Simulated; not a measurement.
**CuO: computed DOS**

```yaml
crystal:
  lattice:
    - [2.63683, 0.00000, 0.00000]
    - [0.00000, 2.63683, 0.00000]
    - [0.00000, 0.00000, 2.63683]
  atoms:
    - { symbol: Cu, position: [0.00000, 0.00000, 0.00000] }
    - { symbol: O, position: [0.50000, 0.50000, 0.50000] }
```

The conventional cell has a = 2.637 Å, b = 2.637 Å, c = 2.637 Å, α = 90.00°, β = 90.00°, γ = 90.00°. Cu (atom 1) is surrounded by 8 O at 2.28 Å. O (atom 2) is surrounded by 8 Cu at 2.28 Å.

The structure comes from a relaxation in the same program, started in the CsCl type, and has space group Pm-3m. Whether it is a known phase or the ground state wasn't checked.

Computed with DFT, PBE, all-electron LAPW, scalar-relativistic.

Sampling and basis: a Γ-centred 12×12×12 k mesh, Fermi–Dirac smearing of 0.08 eV, basis error target 0.25 meV/atom, no spin polarisation.

States per eV and cell, averaged over 0.4 eV, from -5.8 to 4.0 eV, with energies (bin centres) from the Fermi level; empty bins are left out. The partial columns, the largest 4 alone, are projections on Löwdin-orthogonalised atomic shells (those that the program's projection atoms carry: the occupied ones and, for some elements, an empty d or f shell; other empty shells have no column), summed over atoms of an element. Weights on diffuse s and p shells depend on that basis and aren't pure angular character.

```json
{"E (eV)": "-5.7", "total": "2.12", "Cu 3d": "0.47", "O 2p": "1.42", "Cu 4s": "0.18", "O 2s": "0.02"}
{"E (eV)": "-5.3", "total": "1.39", "Cu 3d": "0.34", "O 2p": "0.93", "Cu 4s": "0.07", "O 2s": "0.02"}
{"E (eV)": "-4.9", "total": "1.27", "Cu 3d": "0.34", "O 2p": "0.86", "Cu 4s": "0.04", "O 2s": "0.02"}
{"E (eV)": "-4.5", "total": "1.26", "Cu 3d": "0.40", "O 2p": "0.79", "Cu 4s": "0.03", "O 2s": "0.02"}
{"E (eV)": "-4.1", "total": "1.22", "Cu 3d": "0.46", "O 2p": "0.70", "Cu 4s": "0.02", "O 2s": "0.01"}
{"E (eV)": "-3.7", "total": "1.40", "Cu 3d": "0.64", "O 2p": "0.71", "Cu 4s": "0.02", "O 2s": "0.01"}
{"E (eV)": "-3.3", "total": "1.79", "Cu 3d": "0.94", "O 2p": "0.79", "Cu 4s": "0.03", "O 2s": "0.02"}
{"E (eV)": "-2.9", "total": "3.38", "Cu 3d": "2.33", "O 2p": "0.98", "Cu 4s": "0.03", "O 2s": "0.01"}
{"E (eV)": "-2.5", "total": "3.10", "Cu 3d": "2.72", "O 2p": "0.35", "Cu 4s": "0.01", "O 2s": "0.01"}
{"E (eV)": "-2.1", "total": "2.21", "Cu 3d": "2.04", "O 2p": "0.13", "Cu 4s": "0.01", "O 2s": "0.02"}
{"E (eV)": "-1.7", "total": "6.71", "Cu 3d": "6.21", "O 2p": "0.33", "Cu 4s": "0.05", "O 2s": "0.09"}
{"E (eV)": "-1.3", "total": "3.22", "Cu 3d": "2.73", "O 2p": "0.39", "Cu 4s": "0.04", "O 2s": "0.03"}
{"E (eV)": "-0.9", "total": "2.93", "Cu 3d": "2.09", "O 2p": "0.77", "Cu 4s": "0.02", "O 2s": "0.02"}
{"E (eV)": "-0.5", "total": "1.53", "Cu 3d": "0.77", "O 2p": "0.73", "Cu 4s": "0.01", "O 2s": "0.01"}
{"E (eV)": "-0.1", "total": "2.94", "Cu 3d": "1.28", "O 2p": "1.63", "Cu 4s": "0.00", "O 2s": "0.01"}
{"E (eV)": "0.3", "total": "1.56", "Cu 3d": "0.71", "O 2p": "0.84", "Cu 4s": "0.00", "O 2s": "0.00"}
{"E (eV)": "1.1", "total": "0.01", "Cu 3d": "0.00", "O 2p": "0.00", "Cu 4s": "0.00", "O 2s": "0.00"}
{"E (eV)": "1.5", "total": "0.02", "Cu 3d": "0.00", "O 2p": "0.00", "Cu 4s": "0.01", "O 2s": "0.01"}
{"E (eV)": "1.9", "total": "0.03", "Cu 3d": "0.00", "O 2p": "0.01", "Cu 4s": "0.01", "O 2s": "0.01"}
{"E (eV)": "2.3", "total": "0.04", "Cu 3d": "0.00", "O 2p": "0.01", "Cu 4s": "0.02", "O 2s": "0.01"}
{"E (eV)": "2.7", "total": "0.06", "Cu 3d": "0.00", "O 2p": "0.02", "Cu 4s": "0.03", "O 2s": "0.01"}
{"E (eV)": "3.1", "total": "0.07", "Cu 3d": "0.00", "O 2p": "0.02", "Cu 4s": "0.04", "O 2s": "0.01"}
{"E (eV)": "3.5", "total": "0.10", "Cu 3d": "0.00", "O 2p": "0.03", "Cu 4s": "0.05", "O 2s": "0.02"}
{"E (eV)": "3.9", "total": "0.12", "Cu 3d": "0.00", "O 2p": "0.04", "Cu 4s": "0.06", "O 2s": "0.02"}
```

**Question.** Where is the centre of the filled Cu 3d states between -14 eV and the top of the filled states?

**Answer.** -2.14 eV from the Fermi level.

Run time: the run behind this (2 atoms in its input) took 21 s of wall time on one thread of Arm Neoverse V2, with a peak memory of 0.41 GiB. Command: `dft run input.yaml --threads 1 --pin off --max-ram 2048MiB --backend cpu --events-out ev --progress --plain --runs-dir out`. The host was shared, and the program was a development build.
